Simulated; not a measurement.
Crystal: PdAu.

```xyz
2
Lattice="3.0511 0.0000 0.0000 -1.5256 2.6423 0.0000 0.0000 0.0000 4.5750" Properties=species:S:1:pos:R:3 pbc="T T T"
Pd    0.0000    0.0000    2.2875
Au    1.5256    0.8808    0.0000
```

The cell was built by a generator and needn't be a form met in nature.

| Quantity | Value |
| --- | --- |
| Program | unnamed code |
| Task | relaxation of cell and atoms |
| Functional | LDA |
| Potentials or basis | built-in PAW |
| Cutoff | 420 eV (not typed: the program's choice for these potentials) |
| k mesh | 10 × 10 × 6 |
| Occupations | fermi-dirac, width 0.05 eV |
| Spin | no spin polarisation |

At the start: volume 18.44 Å³/atom.

How do energy, volume and symmetry change on relaxing?

It ends after 7 steps and the volume is 15.38 Å³/atom (-16.6 %); space group P-6m2 (No. 187, to 0.05 Å).

Step by step:
| step | energy change (eV) | largest force (eV/Å) | volume (Å³) |
| --- | --- | --- | --- |
| 1 | 0.0000 | 0.0000 | 36.88 |
| 2 | -0.4723 | 0.0000 | 32.16 |
| 3 | -0.5412 | 0.0000 | 29.59 |
| 4 | -0.5708 | 0.0000 | 30.74 |
| 5 | -0.5741 | 0.0000 | 30.74 |
| 6 | -0.5742 | 0.0000 | 30.75 |
| 7 | -0.5729 | 0.0000 | 30.75 |

Final structure:
```cif
data_structure
_symmetry_space_group_name_H-M 'P 1'
_symmetry_Int_Tables_number 1
_cell_length_a 2.7758
_cell_length_b 2.7758
_cell_length_c 4.6085
_cell_angle_alpha 90.000
_cell_angle_beta 90.000
_cell_angle_gamma 120.000
_cell_volume 30.75
loop_
_atom_site_label
_atom_site_type_symbol
_atom_site_fract_x
_atom_site_fract_y
_atom_site_fract_z
_atom_site_occupancy
Pd1 Pd 0.00000 0.00000 0.50000 1
Au1 Au 0.66667 0.33333 0.00000 1
```

Caveat: the volume moved by over 15 %; the plane-wave basis is chosen anew once the cell has moved, so the energies of steps on either side of that aren't comparable; the PAW data sets come from PBE, with cores solved anew for the run's functional, which leaves a small shift of forces and pressure.

Time and hardware: the LDA cell relaxation behind this (2 atoms in its input) took 12 s (wall time) on 2 threads of Arm Neoverse V2, with a peak memory of 0.36 GiB. The command was `dft run input.yaml --threads 2 --pin off --max-ram 5632MiB --backend cpu --events-out ev --progress --plain --runs-dir out`. The host was shared, so the time is rough. The program was a development build.
